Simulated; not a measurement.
The system is NbW.

```
Nb W
1.0
     0.00000    2.67934    2.67934
     2.67934    0.00000    2.67934
     2.67934    2.67934    0.00000
Nb W
1 1
Direct
  0.00000 0.00000 0.00000
  0.50000 0.50000 0.50000
```

The cell was built by a generator and needn't be a form met in nature.

* Program: an electronic-structure code
* Task: single point
* Functional: PBE
* Potentials or basis: all-electron LAPW, scalar-relativistic
* Cutoff: 274 eV (chosen from the basis error)
* Basis error allowed: 0.001 eV/atom
* k mesh: 9 × 9 × 9
* Occupations: fermi-dirac, width 0.05 eV
* Spin: no spin polarisation

On this cell: pressure -0.1 GPa; largest force zero by symmetry; band gap on the k mesh none (metal or under the smearing width).

The same run follows on a disturbed copy (atoms moved at random, drawn with an rms of 0.05 Å):

```
CELL_PARAMETERS angstrom
0.00000 2.67934 2.67934
2.67934 0.00000 2.67934
2.67934 2.67934 0.00000
ATOMIC_POSITIONS crystal
Nb 0.99465 0.99454 0.00108
W 0.50075 0.50143 0.49838
```

What changes?

The energy (extrapolated to zero smearing) moves by +5.2 meV/atom; pressure 0.0 GPa; largest force 0.549 eV/Å; band gap on the k mesh none (metal or under the smearing width).

Forces on the atoms (eV/Å):
```
Nb   0.164  0.133  0.507
W   -0.164 -0.133 -0.507
```

Stress tensor (GPa, compression positive):
```
-0.02  0.00 -0.01
 0.00 -0.02 -0.01
-0.01 -0.01  0.18
```

The runs don't all hold the same shells in valence.

Cost: of two timed runs behind this (PBE single point; inputs of 2 atoms), the shorter needed 16 s of wall time and the longer 5.1 min, on one thread of Arm Neoverse V2. Launch command: `dft run input.yaml --threads 1 --pin off --max-ram 3072MiB --backend cpu --events-out ev --progress --plain --runs-dir out`. The hosts were shared with other jobs. The program was a development build.
